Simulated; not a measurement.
This run works on a generated trial structure, not on a known crystal.

Input and command of a plane-wave DFT calculation:

```yaml
crystal:
  lattice:
    - [4.67486816, 0.0, 0.0]
    - [0.0, 4.67486816, 0.0]
    - [0.0, 0.0, 4.03063265]
  atoms:
    - { symbol: Pb, position: [0.0, 0.0, 0.91883365] }
    - { symbol: Au, position: [0.5, 0.0, 0.77505298] }
    - { symbol: Au, position: [0.0, 0.5, 0.77505298] }
basis:
  ecutwfc: 420
kpoints:
  mp_grid: { grid: [4, 4, 5] }
hamiltonian:
  xc: pbe
scf:
  occupations: { method: gaussian, width: 0.2 }
  lower_state_search: "off"
output:
  forces: true
  stress: true
  eigenvalues: true
relax:
  adjacent_minimum: "off"
  f_tol: 0.08
  max_steps: 16
  cell: { stress_tol: 0.8 }
```

```bash
dft run input.yaml --threads 1 --pin off --max-ram 2560MiB --backend cpu --events-out ev --progress --plain --runs-dir out
```

Processor: Intel(R) Xeon(R) Platinum 8375C CPU @ 2.90GHz (Ice Lake), 1 thread, on a host shared with other jobs.

Estimate time, memory and problem size.

About 81 s, peak memory 0.43 GiB. It solves 32 bands at 18 k points (after reduction by symmetry) with about 1497 plane waves (on the last cell), in 104 SCF iterations over 17 ionic steps, the closing evaluation included.
